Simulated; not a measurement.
# Relaxing GeS in the zincblende type

First guess:

```yaml
crystal:
  lattice:
    - [0.00000, 2.61683, 2.61683]
    - [2.61683, 0.00000, 2.61683]
    - [2.61683, 2.61683, 0.00000]
  atoms:
    - { symbol: Ge, position: [0.00000, 0.00000, 0.00000] }
    - { symbol: S, position: [0.25000, 0.25000, 0.25000] }
```

These are results of DFT, PBE, PAW with the program's default frozen-core files, scalar-relativistic, not measurements.

Cell and atoms relax within the symmetry of the start on a 12×12×12 k mesh with 0.08 eV Fermi–Dirac smearing.

The start is built from a prototype, known or not as a phase of this compound; the cutoff is 420 eV.

Problem. What is the pressure of the first guess?

Solution. 34.6 GPa.

Problem. What does it relax to?

Solution. a = 6.094 Å, b = 6.094 Å, c = 6.094 Å, α = 90.00°, β = 90.00°, γ = 90.00° (conventional cell), 28.28 Å³ per atom:
```
CELL_PARAMETERS angstrom
0.00000 3.04685 3.04685
3.04685 0.00000 3.04685
3.04685 3.04685 0.00000
ATOMIC_POSITIONS crystal
Ge 0.00000 0.00000 0.00000
S 0.25000 0.25000 0.25000
```

Problem. How much energy does the relaxation release?

Solution. 820 meV/atom.

Cost: the run behind this (2 atoms in its input) took 34 s of wall time on one thread (processor not recorded). Command: `dft run input.yaml --threads 1 --pin off --max-ram 2048MiB --backend cpu --events-out ev --progress --plain --runs-dir out`. The program was a development build.
